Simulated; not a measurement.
# SrAl$_{2}$Pt$_{3}$, a known structure type with other elements, at an estimated volume

```yaml
crystal:
  lattice:
    - [5.86991, 0.00574, 0.03939]
    - [-2.92998, 4.97952, -0.06499]
    - [0.02708, -0.03596, 3.97605]
  atoms:
    - { symbol: Sr, position: [0.02040, 0.96820, 0.05455] }
    - { symbol: Pt, position: [0.48988, 0.01946, 0.46826] }
    - { symbol: Pt, position: [0.53777, 0.52216, 0.51776] }
    - { symbol: Pt, position: [0.00523, 0.44977, 0.56726] }
    - { symbol: Al, position: [0.70950, 0.38438, 0.06278] }
    - { symbol: Al, position: [0.28079, 0.65592, 0.02521] }
```

Single point with PBEsol, no spin polarisation. Cutoff 420 eV, PAW datasets, 4×4×5 (shifted by 0.5, 0, 0.5 steps) k mesh, fermi-dirac filling (width 0.1 eV).

**Stress.** The pressure is -3.4 GPa (compression positive), so with the atoms held at these fractions the cell would first shrink; the forces are large, so a full relaxation may end otherwise. The principal stresses -5.0, -4.8, -0.3 GPa differ, so its shape would change too.
**Electronic structure.** It is a metal, with about 2.7 states/eV a cell as the mean within 0.25 eV of the Fermi level, mostly Al p (35 %) and Pt d (31 %).
**Forces.** The largest is on Al6: 2.71 eV/Å, components (2.53, 0.24, 0.95). It makes 136° with the line to a nearest neighbour, Pt4 at 2.32 Å, pointing away from it.
**Formation energy.** -0.72 eV an atom against the elements' usual phases (free molecules for gases, crystals otherwise, with no correction for O₂ or N₂), so it is bound against them; other compounds may still compete. Relaxing would lower it.

Origin: a known structure type with other elements, at an estimated volume, so it need not be a known compound. Caveats: the k mesh is coarse if the cell is a metal; atoms or cell far from equilibrium.

The run behind this (6 atoms in its input) needed 24 s on one thread (processor not recorded). The program was a development build.
